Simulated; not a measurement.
An input:

```yaml
crystal:
  lattice:
    - [14.0, 0.0, 0.0]
    - [0.0, 14.4, 0.0]
    - [0.0, 0.0, 14.8]
  atoms:
    - { symbol: Hf, position: [0.5, 0.5, 0.5], spin: 4.0 }
  symmetry: { detect: false, time_reversal: true }
hamiltonian:
  xc: r2scan
  pseudopotentials:
    kind: paw
    paw:
      Hf: "pseudopotentials/Hf.paw"
basis:
  ecutwfc: 500
  fft_grid_basis: typed
kpoints:
  mp_grid: { grid: [1, 1, 1], shift: [0, 0, 0] }
magnetization:
  spin_polarized: true
scf:
  occupations: { method: fermi_dirac, width: 0.01 }
```

and its output:

```
Warning: where an SCF of this run starts from atoms to list the orders of its open shells, Hf (site 0, from 0) starts with 2.00 μB on its 5d shell, in the place of the 4.00 μB that the deck gives it: its open shells can hold no more by Hund's first rule. To start from spheres of the given moment, type scf.initial_density.shell_occupations: []
Engine: dft, aarch64-unknown-linux-gnu
Pseudopotentials: kind: paw
Pseudopotential: Hf, paw, valence charge 26, recommended cutoff 500 eV (meta_gga) 
Functional definition: r2SCAN
  parameter k0 = 0.174
  parameter k1 = 0.065
  parameter a1 = 4.9479
  exchange = r2scan_x(k0 = k0, k1 = k1, a1 = a1)
  correlation = r2scan_c
Crystal: 1 atoms, lattice volume = 2983.680 Å³
Basis set: ecut = 500 eV, 75747 PW (Γ), exchange–correlation on 432×432×432 points (64 copies of the dense FFT grid, shifted against one another)
Bands: 19, of which v1, the nominal top of the filled ones, is band 13 counted from 1 (12 counted from 0)
Symmetry: 1 space group operations
k-points: 1
Non-local potential: Hf, projectors of the file, l = 0: 3, l = 1: 2, l = 2: 2, l = 3: 3
PAW form: soft (Blöchl's): semilocal exchange-correlation on the pseudo side does not see the compensation charge
PAW frozen core: Hf, regenerated for the run's functional (the file was generated under x = pbe(κ = 0.804, μ = 0.2195149727645171), c = pbe(β = 0.06672455060314922))
PAW one-centre angular grid: Hf, 974 points (default); XC on 160 Gauss nodes
Initial density: superposition of atomic densities (neutral atoms: chi_scale 0, normalization atom)
Starting moments: Σ|m| = 4 μB on 1 of 1 site
Initial wavefunctions: pseudopotential atomic-orbital guess
Functional: x = r2scan, c = r2scan; τ floored in thin density (d = 2e-4 eV/Å³)
iter 1 solved again at ethr=5.75e-4 eV; its pass at ethr=3.10e-3 eV (dr2=1.49e-1 eV) is discarded
SCF iter   1: F=—  HF=-15725.787408 eV  |F-HF|=—  |Δ(HF+E_count)|=         —  Δρ=3.51e-3 (↑3.51e-3 ↓6.21e-4)  dr2=1.53e-1  dr2_τ=9.53e-3  dr2_m=8.65e-2  M=2.000 μB ∫|m|=2.004 μB  β_m=1.00  ethr=5.75e-4  ⟨swp⟩=2.0  Hψ=241  notcnv=0
Mixer restart at iter 1: flushing history
spin=Collinear: Resta preconditioning applied to the charge; magnetization (m = ρ↑ − ρ↓) channel mixes plain (no charge-response kernel on spin).
SCF iter   2: F=—  HF=-15727.008716 eV  |F-HF|=—  |Δ(HF+E_count)|=         —  Δρ=3.74e-3 (↑3.74e-3 ↓1.08e-3)  dr2=2.46e-1  dr2_τ=6.80e-3  dr2_m=7.24e-2  M=2.000 μB ∫|m|=2.027 μB  β_m=1.00  ethr=5.75e-4  ⟨swp⟩=3.5  Hψ=89  notcnv=0
SCF iter   3: F=—  HF=-15726.686100 eV  |F-HF|=—  |Δ(HF+E_count)|=   3.23e-1  Δρ=8.19e-4 (↑8.19e-4 ↓3.23e-4)  dr2=2.59e-2  dr2_τ=7.74e-4  dr2_m=4.16e-3  M=2.000 μB ∫|m|=2.042 μB  β_m=1.00  ethr=1.92e-4  ⟨swp⟩=6.5  Hψ=115  notcnv=0  defer=2
...
SCF iter  13: F=—  HF=-15726.699556 eV  |F-HF|=—  |Δ(HF+E_count)|=   3.57e-5  Δρ=3.99e-6 (↑3.99e-6 ↓2.25e-6)  dr2=6.76e-7  dr2_τ=6.42e-9  dr2_m=4.00e-8  M=2.000 μB ∫|m|=2.043 μB  β_m=1.00  ethr=7.14e-9  ⟨swp⟩=6.5  Hψ=129  notcnv=0  defer=4  κ⁻¹=1.9e-6(r=8)
SCF iter  14: F=—  HF=-15726.699551 eV  |F-HF|=—  |Δ(HF+E_count)|=   5.02e-6  Δρ=2.50e-6 (↑2.50e-6 ↓1.89e-6)  dr2=3.50e-7  dr2_τ=1.91e-9  dr2_m=7.25e-9  M=2.000 μB ∫|m|=2.043 μB  β_m=1.00  ethr=2.60e-9  ⟨swp⟩=5.0  Hψ=111  notcnv=0  defer=3  κ⁻¹=1.6e-4(r=8)
SCF iter  15: F=—  HF=-15726.699554 eV  |F-HF|=—  |Δ(HF+E_count)|=   2.79e-6  Δρ=9.58e-7 (↑9.58e-7 ↓9.03e-7)  dr2=4.09e-8  dr2_τ=7.69e-10  dr2_m=5.88e-9  M=2.000 μB ∫|m|=2.043 μB  β_m=1.00  ethr=1.35e-9  ⟨swp⟩=8.0  Hψ=133  notcnv=0  defer=3  κ⁻¹=2.5e-4(r=8)
SCF iter  16: F=—  HF=-15726.699546 eV  |F-HF|=—  |Δ(HF+E_count)|=   7.87e-6  Δρ=8.85e-7 (↑8.85e-7 ↓5.48e-7)  dr2=2.61e-8  dr2_τ=3.13e-10  dr2_m=3.80e-9  M=2.000 μB ∫|m|=2.043 μB  β_m=1.00  ethr=1.57e-10  ⟨swp⟩=1.0  Hψ=145  notcnv=0  κ⁻¹=1.8e-4(r=8)
SCF iter  17: F=—  HF=-15726.699547 eV  |F-HF|=—  |Δ(HF+E_count)|=   4.06e-7  Δρ=8.54e-7 (↑8.54e-7 ↓3.93e-7)  dr2=1.75e-8  dr2_τ=3.93e-10  dr2_m=4.21e-9  M=2.000 μB ∫|m|=2.043 μB  β_m=1.00  ethr=1.00e-10  ⟨swp⟩=4.0  Hψ=102  notcnv=0  κ⁻¹=6.4e-4(r=8)
SCF iter  18: F=—  HF=-15726.699545 eV  |F-HF|=—  |Δ(HF+E_count)|=   1.26e-6  Δρ=7.12e-7 (↑7.12e-7 ↓3.94e-7)  dr2=1.23e-8  dr2_τ=2.65e-10  dr2_m=3.26e-9  M=2.000 μB ∫|m|=2.043 μB  β_m=1.00  ethr=6.74e-11  ⟨swp⟩=4.0  Hψ=102  notcnv=0  κ⁻¹=2.9e-4(r=8)
SCF iter  19: F=—  HF=-15726.699545 eV  |F-HF|=—  |Δ(HF+E_count)|=   8.75e-9  Δρ=5.75e-7 (↑5.75e-7 ↓3.86e-7)  dr2=9.22e-9  dr2_τ=1.70e-10  dr2_m=2.09e-9  M=2.000 μB ∫|m|=2.043 μB  β_m=1.00  ethr=4.72e-11  ⟨swp⟩=4.0  Hψ=102  notcnv=0  κ⁻¹=1.2e-4(r=8)
SCF iter  20: F=-15726.699545 eV  HF=-15726.699546 eV  |F-HF|=6.50e-8  |Δ(HF+E_count)|=   2.02e-7  Δρ=2.97e-7 (↑2.97e-7 ↓2.22e-7)  dr2=3.66e-9  dr2_τ=5.76e-11  dr2_m=2.89e-10  M=2.000 μB ∫|m|=2.043 μB  ethr=3.54e-11  ⟨swp⟩=4.0  Hψ=122  notcnv=0
SCF 1 converged in 20 iterations: F = -15726.699545 eV  dr2 = 3.66e-9
iteration 20: the least curvature of the free energy that was read at this close is 0.001 (0.130 in the run's own bands): near zero (its residual is 0.003), and the free energy falls along no way that was tried (none was if the reading's last walks met no value under 0.05)
this state was not tested for a lower state beside it, because the mixer in use, unlike msr1, does not test its closes by its own steps (another_mixer; see scf.mixing.algorithm and scf.lower_state_search)
SCF converged after 20 iterations
Magnetization: 2.0000 μB (14.0000 up, 12.0000 down)
Absolute magnetization: 2.0622 μB (∫|ρ↑−ρ↓|, with the PAW one-centre terms)
Spin contamination: 0.0133 ħ² per cell (⟨S²⟩ above its minimum at these occupations)
Per-site moments (μB) at R_I (Å): [(2.0000364408785916, 5.775)]
Free energy (F): -15726.699545 eV
Harris-Foulkes:  -15726.699546 eV  (|F-HF|=6.50e-8)
Internal energy: -15726.699545 eV  (E = F + TS)
E sigma→0 (E₀):  -15726.699545 eV
Fermi energy:    -2.896027 eV
--- Per-component energies (eV) ---
  E_band       = -602.866330
  E_kinetic    = 423.345639
  E_local      = -12498.091346  (includes V_loc(G=0)·N_el)
  E_nonlocal   = -1249.573312
  E_hartree    = 5786.743028
  E_xc         = -279.506148
  E_vxc        = -288.346770  (∫ρ·V_xc dr)
  E_paw        = -6951.461648  (= ΣΔE_a)
  E_vpaw       = 1421.180073  (= ΣTr[D̂ρ^β])
  E_aug_tail   = -0.000001  (compensation charges beyond the density's cutoff)
  E_vtau       = 15.130922  (kinetic-family band-sum trace: ∫τ·v_τ [+ j·A + Jᵃ·Aᵃ] dr)
  E_ewald      = -958.477278
  E_core_change = 0.321522  (= ΣΔE_core)
  E_smearing   = -0.000000  (= −TS)
  E_closure    = 0.000000  (closes the sum)
  Σ components = -15726.699545   (vs F -15726.699545, Δ=0.00e0)
--- Band table (eV) ---
  k-point 0 ↑: bands = ["-68.4774", "-36.6160", "-36.6160", "-36.6159", "-16.7197", "-16.7197", "-16.7197", "-16.7135", "-16.7134", "-16.7132", "-16.6702", "-5.2009", "-3.5939", "-3.5939", "-2.1942", "-2.1941", "-2.1940", "-1.0959", "-1.0950"]
  k-point 0 ↓: bands = ["-67.9120", "-35.6853", "-35.6849", "-35.6845", "-16.7086", "-16.5725", "-16.5723", "-16.5721", "-16.4595", "-16.4594", "-16.4593", "-4.4125", "-1.7209", "-1.7203", "-1.7199", "-0.9166", "-0.9165", "-0.7898", "-0.7888"]
```

Command:

```sh
dft run input.yaml --threads 4 --pin off --max-ram 8192MiB --backend cpu --events-out ev --progress --plain --runs-dir out
```

On 4 threads of Arm Neoverse V1 (shared host) this took about 1300 s of wall time and 5300 s of CPU time, with 5.8 GiB at the peak.
